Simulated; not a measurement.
Computed with an electronic-structure code, DFT PBE, scalar-relativistic, plane waves, PAW. All cells share a 420 eV cutoff and Γ-centred k meshes spaced at most about 0.3 Å⁻¹ (about 0.25 or finer for metals, 2π included). No spin polarisation.

These are static total energies at zero pressure.

Two relaxed structures of LaLu₂N₃:

A. Space group P-3m1 (No. 164), trigonal, a = 3.483 Å, c = 8.627 Å. La has 6 N at 2.58 Å, 6 La at 3.48 Å and 6 Lu at 3.58 Å; Lu is surrounded by 6 N at 2.42 Å, 9 Lu at 3.37–3.48 Å and 3 La at 3.58 Å; around N on a site of symmetry -3m lie 6 Lu at 2.42 Å; around N on a site of symmetry 3m lie 3 Lu at 2.42 Å and 3 La at 2.58 Å.

B. Space group I4/mmm (No. 139), tetragonal, a = 3.519 Å, c = 14.939 Å. Around La lie 6 N at 2.49–2.61 Å, 4 La at 3.52 Å and 8 Lu at 3.58 Å; Lu has 1 N at 2.28 Å, 5 N at 2.49–2.58 Å, 8 Lu at 3.40–3.52 Å and 4 La at 3.58 Å; N on a site of symmetry 4/mmm has 4 La at 2.49 Å and 2 Lu at 2.58 Å; around N on a site of symmetry 4mm lie 1 Lu at 2.28 Å, 4 Lu at 2.49 Å and 1 La at 2.61 Å.

Question: Which would you expect to be lower, and how large is the difference?

Answer: A is lower, by 50 meV/atom. A has La and Lu ordered on rock salt sites, space group P-3m1 (No. 164), 15.1 Å³/atom and no gap on its mesh; B has La and Lu ordered on rock salt sites, space group I4/mmm (No. 139), 15.4 Å³/atom and no gap. Counting N atoms around La and Lu (those within 1.25 times the shortest such distance or 1.15 times the sum of covalent radii; a plus sign parts nearer from farther groups), A has La 6, Lu 6 and B has La 6, Lu 1+5. Both come from invented guesses.

Cells relaxed within their symmetry can be saddle points.
